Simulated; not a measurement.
Input

```yaml
crystal:
  lattice:
    - [3.0365893171, 0.0, 0.0]
    - [-1.5182946586, 2.6297634895, 0.0]
    - [0.0, 0.0, 10.7288621834]
  atoms:
    - { symbol: Pr, position: [0.0, 0.0, 1.0], spin: 1.723, spin_axis: [0, 0, 1] }
    - { symbol: Pr, position: [0.0, 0.0, 0.5], spin: 1.723, spin_axis: [0, 0, 1] }
    - { symbol: Pr, position: [0.3333333333, 0.6666666667, 0.75], spin: -1.642, spin_axis: [0, 0, 1] }
    - { symbol: Pr, position: [0.6666666667, 0.3333333333, 0.25], spin: -1.642, spin_axis: [0, 0, 1] }
hamiltonian:
  xc: lda
  pseudopotentials:
    kind: paw_fr
    paw:
      Pr: "pseudopotentials/Pr.paw"
basis:
  ecutwfc: 420
  fft_grid_basis: typed
kpoints:
  mp_grid: { grid: [12, 12, 3], shift: [0, 0, 0] }
magnetization:
  noncollinear: true
  spin_orbit: true
scf:
  occupations: { method: fermi_dirac, width: 0.05 }
```

Terminal output

```
Warning: the record states the generating functional pbe (its physics header spells it `PBE`), which answers neither for hamiltonian.xc's functional nor for the lda family's — results may be inconsistent (PPs are generated against a specific XC)
band count auto-derived: 118, from the close of a first SCF at 64 (N_el = 52.0; filled up to band 52; 64 by the electrons, moments and atoms)
Engine: dft, x86_64-unknown-linux-gnu
Pseudopotentials: kind: paw_fr
Pseudopotential: Pr, paw_fr, valence charge 13, recommended cutoff 420 eV (normal) 
Functional definition: SPW92
  exchange = slater_x
  correlation = pw_c
Crystal: 4 atoms, lattice volume = 85.675 Å³
Basis set: ecut = 420 eV, 1679 PW (Γ)
Bands: 64, of which v1, the nominal top of the filled ones, is band 52 counted from 1 (51 counted from 0)
Symmetry: 12 space group operations + 12 with time reversal
Magnetic group: BNS 194.270 (UNI 1500), of the structure as read, at distance tolerance 4.4e-5 Å
k-points: 38 of 432 (time reversal used)
Projection manifold: j_resolved (fully-relativistic pseudo-atomic orbitals)
Non-local potential: Pr, projectors of the file, l = 0: 3, l = 1: 4, l = 2: 4, l = 3: 6
PAW form: soft (Blöchl's): semilocal exchange-correlation on the pseudo side does not see the compensation charge
PAW frozen core: Pr, regenerated for the run's functional, and the local potential with it (the file was generated under x = pbe(κ = 0.804, μ = 0.2195149727645171), c = pbe(β = 0.06672455060314922))
PAW one-centre angular grid: Pr, 590 points (default); XC on 64 Gauss nodes
Initial density: superposition of atomic densities (chi_scale 0.1, normalization cell)
Starting moments: Σ|m| = 6.73 μB on 4 of 4 sites
Initial wavefunctions: pseudopotential atomic-orbital guess
Functional: x = slater, c = lda
SCF iter   1: F=—  HF=-27035.719346 eV  |F-HF|=—  |Δ(HF+E_count)|=         —  Δρ=1.61e-1  dr2=2.01e1  dr2_m=1.11e0  ethr=3.10e-3  |M|=7.61e-2 ∫|m|=3.06e0 μB  |m|>n=0.0e0 m-floor=0.0e0 τ_xc=9.6e-49  β_m=0.30  ⟨swp⟩=4.5  Hψ=15041  notcnv=0
spin=Noncollinear: Kerker preconditioning applied to the charge; magnetization (m_x, m_y, m_z) channels mix plain (no charge-response kernel on spin).
SCF iter   2: F=—  HF=-27033.746193 eV  |F-HF|=—  |Δ(HF+E_count)|=    1.97e0  Δρ=1.48e-1  dr2=4.78e0  dr2_m=4.30e0  ethr=3.10e-3  |M|=8.44e-1 ∫|m|=5.95e0 μB  |m|>n=0.0e0 m-floor=0.0e0 τ_xc=6.6e-20  β_m=1.00  ⟨swp⟩=7.5  Hψ=7256  notcnv=0  defer=7
SCF iter   3: F=—  HF=-27033.792190 eV  |F-HF|=—  |Δ(HF+E_count)|=   4.60e-2  Δρ=2.04e-1  dr2=5.87e1  dr2_m=3.68e0  ethr=3.10e-3  |M|=2.74e0 ∫|m|=5.14e0 μB  |m|>n=0.0e0 m-floor=0.0e0 τ_xc=2.0e-19  β_m=0.30  ⟨swp⟩=3.1  Hψ=6047  notcnv=2
SCF iter   4: F=—  HF=-27033.332176 eV  |F-HF|=—  |Δ(HF+E_count)|=   4.60e-1  Δρ=3.77e-2  dr2=9.15e-1  dr2_m=2.79e-1  ethr=3.10e-3  |M|=6.66e-1 ∫|m|=5.21e0 μB  |m|>n=0.0e0 m-floor=0.0e0 τ_xc=2.2e-19  β_m=0.30  ⟨swp⟩=3.8  Hψ=4441  notcnv=2  defer=2
SCF iter   5: F=—  HF=-27034.097948 eV  |F-HF|=—  |Δ(HF+E_count)|=   7.66e-1  Δρ=2.01e-1  dr2=5.51e1  dr2_m=4.02e0  ethr=1.76e-3  |M|=2.83e0 ∫|m|=5.90e0 μB  |m|>n=0.0e0 m-floor=0.0e0 τ_xc=2.3e-19  β_m=0.30  ⟨swp⟩=4.1  Hψ=8963  notcnv=0
...
  k-point 1: bands = ["-16.4244", "-16.4131", "-16.3607", "-16.3508", "-15.5862", "-15.5585", "-15.5055", "-15.4792", "-0.3247", "-0.3130", "0.1535", "0.1628", "1.3867", "1.3915", "1.7490", "1.7494", "3.4399", "3.4490", "3.5919", "3.5977", "4.4278", "4.4327", "4.9158", "4.9172", "4.9433", "4.9576", "4.9728", "4.9859", "5.6214", "5.6406", "5.6558", "5.6738", "17.7727", "17.8048", "18.0990", "18.1113", "18.1776", "18.1861", "18.5993", "18.6395", "19.1746", "19.2680", "19.2701", "19.2732", "19.4587", "19.5173", "19.5411", "19.5982", "19.8865", "19.8961", "19.9001", "19.9112", "20.0205", "20.0647", "20.0686", "20.0717", "20.1768", "20.1798", "20.1816", "20.1843", "20.1871", "20.2454", "20.2789", "20.2843", "20.2854", "20.2976", "20.3011", "20.3183", "20.6534", "20.6681", "20.6987", "20.7484", "20.7738", "20.7809", "20.7852", "20.7948", "20.8770", "20.9233", "20.9741", "20.9962", "21.0501", "21.0685", "21.1023", "21.1252", "21.1254", "21.1467", "21.1831", "21.2350", "21.2761", "21.3151", "21.3286", "21.3321", "21.3836", "21.3899", "21.3950", "21.4234", "21.9190", "21.9198", "21.9449", "21.9715", "21.9721", "22.0177", "22.0211", "22.0936", "22.1767", "22.1831", "22.2393", "22.3955", "22.4477", "22.6151", "22.6315", "22.6530", "22.7389", "22.8146", "22.8353", "22.9406", "23.9032", "23.9163"]
  k-point 2: bands = ["-16.3990", "-16.3874", "-16.2751", "-16.2662", "-15.5823", "-15.5534", "-15.4262", "-15.4001", "-0.4500", "-0.4382", "0.6915", "0.6964", "0.8430", "0.8618", "1.7537", "1.7575", "3.2460", "3.2536", "3.6695", "3.6774", "3.9285", "3.9515", "4.7188", "4.7231", "4.7971", "4.8058", "5.0233", "5.0348", "5.4049", "5.4188", "5.4619", "5.4800", "17.7619", "17.7800", "18.3292", "18.3337", "18.6668", "18.7539", "18.7623", "19.0352", "19.1007", "19.1124", "19.2280", "19.2743", "19.4182", "19.6250", "19.7689", "19.8250", "19.8318", "19.8510", "19.9040", "19.9422", "19.9594", "19.9600", "20.0551", "20.0593", "20.1042", "20.1177", "20.1533", "20.1720", "20.2134", "20.2212", "20.2559", "20.2636", "20.2898", "20.3100", "20.3411", "20.4008", "20.5500", "20.5521", "20.5595", "20.5599", "20.6227", "20.6612", "20.8010", "20.8625", "20.8681", "20.8997", "20.9185", "21.0069", "21.0170", "21.0493", "21.0556", "21.0783", "21.1384", "21.1448", "21.2272", "21.2712", "21.3807", "21.4045", "21.4570", "21.5268", "21.5505", "21.5709", "21.6185", "21.6683", "21.6860", "21.7307", "21.7682", "21.7916", "21.8765", "21.9958", "22.0889", "22.0985", "22.1894", "22.2422", "22.3795", "22.4145", "22.5613", "22.6044", "22.8046", "22.8716", "23.0149", "23.0349", "23.0942", "23.3453", "23.4100", "23.5603"]
  k-point 37: bands = ["-15.4195", "-15.4186", "-15.4114", "-15.4113", "-14.7045", "-14.7043", "-14.6736", "-14.6725", "-0.5841", "-0.5560", "-0.5106", "-0.4941", "-0.2167", "-0.2031", "-0.1495", "-0.1076", "1.5794", "1.5795", "1.7601", "1.8118", "1.9962", "2.0409", "2.3586", "2.3701", "3.1231", "3.1720", "3.4720", "3.4782", "3.4924", "3.5015", "3.6716", "3.7356", "17.4918", "17.5024", "17.5198", "17.5377", "18.5357", "18.7537", "18.9873", "19.0488", "19.1293", "19.1675", "19.2296", "19.4884", "19.6476", "19.6573", "19.6639", "19.6735", "19.7113", "19.7596", "19.8697", "19.8791", "19.9587", "19.9739", "19.9808", "19.9908", "20.1385", "20.1452", "20.2741", "20.3424", "20.3618", "20.3982", "20.5288", "20.5393", "20.6320", "20.6371", "20.6427", "20.6460", "20.6557", "20.6598", "20.6936", "20.6960", "20.7425", "20.7499", "20.7853", "20.8564", "20.9242", "20.9929", "21.0008", "21.0132", "21.0325", "21.0620", "21.0916", "21.1557", "21.2012", "21.2120", "21.2278", "21.2977", "21.4428", "21.4543", "21.5399", "21.5788", "21.5812", "21.5992", "21.6143", "21.6624", "21.6693", "21.7909", "21.8231", "21.8389", "21.8782", "21.9364", "21.9966", "22.0764", "22.7924", "22.9399", "22.9878", "23.1354", "23.1602", "23.3074", "23.3167", "23.5836", "24.5904", "24.6425", "24.7197", "24.7636", "25.0864", "25.1267"]
```

Open f shells have many self-consistent states, so the state found may not be the lowest.

Timing: the run behind this (4 atoms in its input) took 87 s (wall time) on 4 threads (processor not recorded). The program was a development build.
